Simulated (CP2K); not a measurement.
## TiP in CP2K: the effect of functional

TiP:

```
CELL_PARAMETERS angstrom
3.92487 0.00000 0.00000
1.96243 3.39903 0.00000
1.96243 1.13301 3.20464
ATOMIC_POSITIONS crystal
Ti 0.50000 0.50000 0.50000
P 0.25000 0.25000 0.25000
```

The cell was built by a generator and needn't be a form met in nature.

Alike in all runs:

```yaml
Program: CP2K 2026.2
Potentials_or_basis: POTENTIAL_UZH Ti GTH-PBE-q12, P GTH-PBE-q5; TZVP-MOLOPT-PBE-GTH basis
Density_cutoff: 9184 eV
k_mesh: 8 × 8 × 8
Occupations: fermi-dirac, width 0.05 eV
Spin: no spin polarisation
```

```csv
functional,pressure (GPa)
LDA,-3.7
PBEsol,-2.1
BLYP,?
optB88-vdW,0.2
vdW-DF-cx,-1.5
SCAN,-0.9
```

Q: What does the run with functional BLYP give?

A: Pressure 3.7 GPa.

Caveats: the potentials were made for another functional, which shifts forces and pressure; the basis of atomic orbitals isn't converged, which shifts pressures, moduli and gaps.

Runs at the PBE level aren't shown here.

Time and hardware: 6 timed runs behind this (inputs of 2 atoms) took 35 s to 1.7 min of wall time each (median 36 s), on one thread of AMD EPYC 9R45 (Zen 5). Of these: PBEsol band structure, 35 s; SCAN band structure, 1.7 min. Each time covers all that its run computed. The hosts were shared with other jobs.
